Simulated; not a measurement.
Single sheet of Mo2N (a trial structure of the M2X type):

```xyz
3
Lattice="2.7716 0.0000 0.0000 -1.3858 2.4003 0.0000 0.0000 0.0000 30.0000" Properties=species:S:1:pos:R:3 pbc="T T F"
Mo    0.0000    1.6002   16.4106
Mo    1.3858    0.8001   13.5894
N     0.0000    0.0000   15.0000
```

Method: DFT PBE+D3(BJ), scalar-relativistic, plane waves, PAW. Cutoff 420 eV; k points 18×18×1 on the computed 6-atom cell (Γ-centred); Gaussian smearing, width 0.10 eV; no spin polarisation. The sheet is isolated along c (Coulomb cut-off).

Two copies are stacked at this cell; shifts count in fractions of a and b, turns are about the origin, and heights relax. Binding counts from two free sheets, negative where bound; one atom of each layer keeps its place in the plane.

Task: What binding, spacing and gap does each stacking have?

Result:
```tsv
stacking	binding (meV/Å²)	centre to centre (Å)	between outer atoms (Å)	gap (mesh and path)
Upper layer shifted by (0, 0)	-454.0	5.29	2.44	none (metal or semimetal)
Upper layer shifted by (0.333, 0.667)	-508.2	5.10	2.30	none (metal or semimetal)
Upper layer shifted by (0.667, 0.333)	-335.0	5.44	2.59	none (metal or semimetal)
Upper layer turned by 180 degrees and shifted by (0, 0)	-328.9	5.46	2.61	none (metal or semimetal)
Upper layer turned by 180 degrees and shifted by (0.333, 0.667)	-479.0	5.19	2.37	none (metal or semimetal)
Upper layer turned by 180 degrees and shifted by (0.667, 0.333)	-479.0	5.19	2.37	none (metal or semimetal)
Upper layer turned by 180 degrees and shifted by (0.5, 0)	-468.5	5.19	2.35	none (metal or semimetal)
```

Spin polarisation was left out, and a magnetic state may lie lower.

Wall times, where recorded: PBE+D3(BJ) cell relaxation (3 atoms), 25 s on 2 threads of Arm Neoverse V2; PBE+D3(BJ) relaxation (7 runs, 6 atoms), 2 to 4.3 min each on 2 threads of AMD EPYC 7R43 (Zen 3). Launch command: `dft run input.yaml --threads 2 --pin off --max-ram 5120MiB --backend cpu --events-out ev --progress --plain --runs-dir out`. The times give a sense of scale, and aren't a controlled comparison. The hosts were shared, so the times are rough. The program was a development build.
